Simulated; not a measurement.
input.yaml

```yaml
crystal:
  lattice:
    - [2.8566594046, 0.0, 0.0]
    - [-1.4283297023, 2.4739396143, 0.0]
    - [0.0, 0.0, 9.5604037338]
  atoms:
    - { symbol: Au, position: [0.0, 1.0, 1.0] }
    - { symbol: Au, position: [0.0, 1.0, 0.5] }
    - { symbol: Au, position: [0.3333333333, 0.6666666667, 0.25] }
    - { symbol: Au, position: [0.6666666667, 0.3333333333, 0.75] }
hamiltonian:
  xc: revpbe
  pseudopotentials:
    kind: paw
    paw:
      Au: "pseudopotentials/Au.paw"
basis:
  ecutwfc: 420
  fft_grid_basis: typed
kpoints:
  mp_grid: { grid: [14, 14, 4], shift: [0, 0, 0] }
magnetization:
  spin_polarized: false
scf:
  occupations: { method: fermi_dirac, width: 0.1 }
  lower_state_search: "off"
output:
  stress: true
```

and its output:

```
Engine: dft, aarch64-unknown-linux-gnu
Pseudopotentials: kind: paw
Pseudopotential: Au, paw, valence charge 19, recommended cutoff 420 eV (normal) 
Functional definition: revPBE
  parameter kappa = 1.245
  parameter beta = 0.06672455060314922
  exchange = pbe_x(kappa = kappa, mu = beta*pi^2/3)
  correlation = pbe_c(beta = beta)
Crystal: 4 atoms, lattice volume = 67.565 Å³
Basis set: ecut = 420 eV, 1315 PW (Γ)
Bands: 43, of which v1, the nominal top of the filled ones, is band 38 counted from 1 (37 counted from 0)
Symmetry: 24 space group operations
Space group: P63/mmc (ITA 194), of the structure as read, at distance tolerance 4.1e-5 Å
k-points: 72 of 784
Non-local potential: Au, projectors of the file, l = 0: 3, l = 1: 2, l = 2: 2, l = 3: 1
PAW form: soft (Blöchl's): semilocal exchange-correlation on the pseudo side does not see the compensation charge
PAW frozen core: Au, regenerated for the run's functional, and the local potential with it (the file was generated under x = pbe(κ = 0.804, μ = 0.2195149727645171), c = pbe(β = 0.06672455060314922))
PAW one-centre angular grid: Au, 590 points (default); XC on 64 Gauss nodes
Initial density: superposition of atomic densities (neutral atoms: chi_scale 0, normalization atom), corrected by the library's trained network
Initial wavefunctions: pseudopotential atomic-orbital guess
Functional: x = revpbe(κ = 1.245, μ = 0.2195149727645171), c = pbe(β = 0.06672455060314922)
SCF iter   1: F=—  HF=-52637.386445 eV  |F-HF|=—  |Δ(HF+E_count)|=         —  Δρ=3.13e-3  dr2=4.82e-3  ethr=1.77e-3  ⟨swp⟩=5.6  Hψ=9552  notcnv=0
SCF iter   2: F=—  HF=-52637.389075 eV  |F-HF|=—  |Δ(HF+E_count)|=   2.63e-3  Δρ=1.50e-3  dr2=8.90e-4  ethr=6.34e-6  ⟨swp⟩=2.1  Hψ=5236  notcnv=0
SCF iter   3: F=—  HF=-52637.389445 eV  |F-HF|=—  |Δ(HF+E_count)|=   3.70e-4  Δρ=3.62e-4  dr2=4.56e-5  ethr=1.17e-6  ⟨swp⟩=2.0  Hψ=4604  notcnv=0
SCF iter   4: F=—  HF=-52637.389497 eV  |F-HF|=—  |Δ(HF+E_count)|=   5.20e-5  Δρ=6.69e-5  dr2=3.60e-6  ethr=6.00e-8  ⟨swp⟩=2.0  Hψ=5604  notcnv=0
SCF iter   5: F=—  HF=-52637.389496 eV  |F-HF|=—  |Δ(HF+E_count)|=   6.65e-7  Δρ=2.04e-5  dr2=6.74e-7  ethr=4.74e-9  ⟨swp⟩=2.1  Hψ=4923  notcnv=0
SCF iter   6: F=-52637.389496 eV  HF=-52637.389496 eV  |F-HF|=2.36e-8  |Δ(HF+E_count)|=   1.23e-7  Δρ=9.45e-6  dr2=4.79e-8  ethr=1.32e-10  ⟨swp⟩=2.9  Hψ=11653  notcnv=0
SCF 1 converged in 6 iterations: F = -52637.389496 eV  dr2 = 4.79e-8
SCF converged after 6 iterations
Free energy (F): -52637.389496 eV
Harris-Foulkes:  -52637.389496 eV  (|F-HF|=2.36e-8)
Internal energy: -52637.345407 eV  (E = F + TS)
E sigma→0 (E₀):  -52637.367452 eV
Entropy (-TS):   -0.044089 eV (-11.022 meV/atom)
Fermi energy:    20.956631 eV
--- Per-component energies (eV) ---
  E_band       = -805.349046
  E_kinetic    = 2422.252156
  E_local      = -6766.807818  (includes V_loc(G=0)·N_el)
  E_nonlocal   = 295.121274
  E_hartree    = 2895.499137
  E_xc         = -914.116188
  E_vxc        = -1102.672053  (∫ρ·V_xc dr)
  E_paw        = -38867.056036  (= ΣΔE_a)
  E_vpaw       = -1444.232786  (= ΣTr[D̂ρ^β])
  E_aug_tail   = 0.006050  (compensation charges beyond the density's cutoff)
  E_ewald      = -11702.107280
  E_core_change = -0.136702  (= ΣΔE_core)
  E_smearing   = -0.044089  (= −TS)
  E_closure    = 0.000000  (closes the sum)
  Σ components = -52637.389496   (vs F -52637.389496, Δ=0.00e0)
--- Stress (GPa, compression-positive) ---
       13.977158       0.000000       0.000000
        0.000000      13.977158       0.000000
        0.000000       0.000000      12.456782
  P = ⅓ Tr σ = 13.4704 GPa (134.704 kbar)
```

Command:

```sh
dft run input.yaml --threads 2 --pin off --max-ram 5120MiB --backend cpu --events-out ev --progress --plain --runs-dir out
```

On 2 threads of Arm Neoverse V2 (shared host) this took about 3.3 s of wall time and 6.4 s of CPU time.
